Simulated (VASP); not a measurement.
LiSe, 4 atoms in the cell. The cell holds a slab with vacuum, 4 atoms: a = 3.313 Å, b = 3.313 Å, c = 30.000 Å, α = 90.00°, β = 90.00°, γ = 90.00°. The cell was built by a generator and needn't be a form met in nature.

* Program: VASP 6.6.1
* Task: single point
* Functional: PBE
* Dispersion: D3(BJ)
* Potentials or basis: VASP PAW PBE potentials, release 64 (Li_sv, Se)
* Cutoff: 520 eV
* k mesh: 12 × 12 × 1
* Occupations: gaussian, width 0.1 eV
* Spin: no spin polarisation
* Dipole correction: yes
* Further INCAR settings: ALGO = Fast; EDIFF = 1e-06; NBANDS = 17

Potentials or basis: VASP PAW PBE potentials, release 64 (Li_sv, Se).

Launch:

```bash
$ cat potpaw_PBE.64/Li_sv/POTCAR potpaw_PBE.64/Se/POTCAR > POTCAR
$ mpirun -np 1 vasp_std > vasp.out
```

Hardware: 1 thread of Intel(R) Xeon(R) 6975P-C (Granite Rapids), with other jobs on the host.

Q: How long does it take, and how much memory?

A: Wall time 2.4 min on 1 thread of Intel(R) Xeon(R) 6975P-C (Granite Rapids) (shared host), peak memory 0.51 GiB. Counts: scf iterations 23, k points 28.
